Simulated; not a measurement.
The elements of this relaxed trial crystal are hidden behind letters.

```
lattice vectors (Å)
   4.3876    0.0000    0.0000
  -2.1938    3.7998    0.0000
   0.0000    0.0000   21.6754
fractional positions
X 0.6667 0.3333 0.1668
X 0.6667 0.3333 0.5001
X 0.6667 0.3333 0.8332
X 0.3333 0.6667 0.0000
X 0.3333 0.6667 0.3335
Z 0.3333 0.6667 0.6670
Q 0.6667 0.3333 0.2915
Q 0.6667 0.3333 0.6250
Q 0.6667 0.3333 0.9580
Q 0.3333 0.6667 0.1248
Q 0.3333 0.6667 0.4582
Q 0.3333 0.6667 0.7915
```

Theory: DFT PBE, scalar-relativistic, plane waves, PAW. The final run on the 12-atom cell used 420 eV, a Γ-centred 12×12×2 mesh, 0.02 eV smearing and no spin polarisation.

| Property | Result |
| --- | --- |
| Space group | P3m1 (No. 156) |
| Conventional cell | a = 4.388 Å, c = 21.675 Å |
| Volume per atom | 30.11 Å³ |
| Density | 4.30 g/cm³ |
| Energy over the elements | −0.163 eV/atom |
| Gap on the 12×12×2 mesh of the 12-atom cell | 0.48 eV |

Energies are uncorrected and count from the elements' standard states at the same level.

Question: X is a p-block element of period 3, Z is a p-block element of period 4 and Q is a p-block element of period 5. Which elements are they?

Answer: X = Al, Z = Ga, Q = Sb, so the formula is Al5GaSb6. Density times volume gives a mean mass of 4.30 × 30.11/1.6605 = 78.0 u per atom, and this set has 77.9 u. Al on its first site is surrounded by 4 Sb at 2.69–2.70 Å; Ga is surrounded by 4 Sb at 2.69–2.70 Å; around Sb on its first site lie 4 Al at 2.69–2.70 Å; 9 more sites not described. Other sets within the hints have nearly the same mass, so mass alone doesn't settle it; this one was computed.

These runs have no spin–orbit coupling, which can matter for Sb. Kohn–Sham gaps at this level usually fall short of measured ones. The missing spin–orbit coupling can work the other way here. A structure relaxed within its symmetry needn't be a true minimum.

Wall times with 12 atoms in the input, where recorded: PBE single point, 4.8 s; PBE cell relaxation, 81 s. They ran on 4 threads of Arm Neoverse V1. Launch command: `dft run input.yaml --threads 4 --pin off --max-ram 8192MiB --backend cpu --events-out ev --progress --plain --runs-dir out`. Each time covers all that its run computed. The hosts were shared, and the program was a development build.
